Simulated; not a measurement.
Relaxing MnPd3

All numbers below come from DFT PBE, scalar-relativistic, plane waves, PAW. Cutoff 420 eV, Γ-centred k mesh, Gaussian smearing, collinear spin, first started from parallel moments.

The start puts MnPd3 on the Cu3Au (L1_2) structure type (Pm-3m, No. 221), with Mn in place of Au, Pd in place of Cu, at a guessed volume.

```yaml
crystal:
  lattice:
    - [3.89732, 0.00000, 0.00000]
    - [0.00000, 3.89732, 0.00000]
    - [0.00000, 0.00000, 3.89732]
  atoms:
    - { symbol: Mn, position: [0.00000, 0.00000, 0.00000] }
    - { symbol: Pd, position: [0.00000, 0.50000, 0.50000] }
    - { symbol: Pd, position: [0.50000, 0.00000, 0.50000] }
    - { symbol: Pd, position: [0.50000, 0.50000, 0.00000] }
```

Cell and atoms relax at zero pressure; the relaxation can't lower the symmetry of the start.

The zero of energy is the elements' standard structures at the same level; no fitted shifts are applied.

Which crystal results?

It keeps Pm-3m (No. 221). The result has the Cu3Au (L1_2) structure. Conventional cell: a = 3.923 Å. Around Mn lie 12 Pd at 2.77 Å; around Pd lie 4 Mn at 2.77 Å and 8 Pd at 2.77 Å.

Space group Pm-3m (No. 221). a = 3.923 Å, b = 3.923 Å, c = 3.923 Å, α = 90.00°, β = 90.00°, γ = 90.00°
```tsv
atom	site	symmetry	x	y	z
Mn	1a	m-3m	0.0000	0.0000	0.0000
Pd	3c	4/mm.m	0.0000	0.5000	0.5000
```

What are its volume, energy, gap and moment?

The volume per atom is 15.10 Å³, the density is 10.29 g/cm³ and the energy over the elements is -0.21 eV/atom. The gap on the 12×12×12 mesh is 0 eV (a metal). The net moment per atom is 1.16 μB. The largest site moment is 3.97 μB.

The final run used a 12×12×12 mesh on its 4-atom cell and 0.10 eV smearing. For metals, differences of a few meV/atom aren't resolved. Symmetry constrained the relaxation, so the result can be a saddle point. The steps took roughly 3 core-minutes in all.

Hardware used for the timed run behind this: one thread of Arm Neoverse V1. The host was shared with other jobs. The program was a development build.
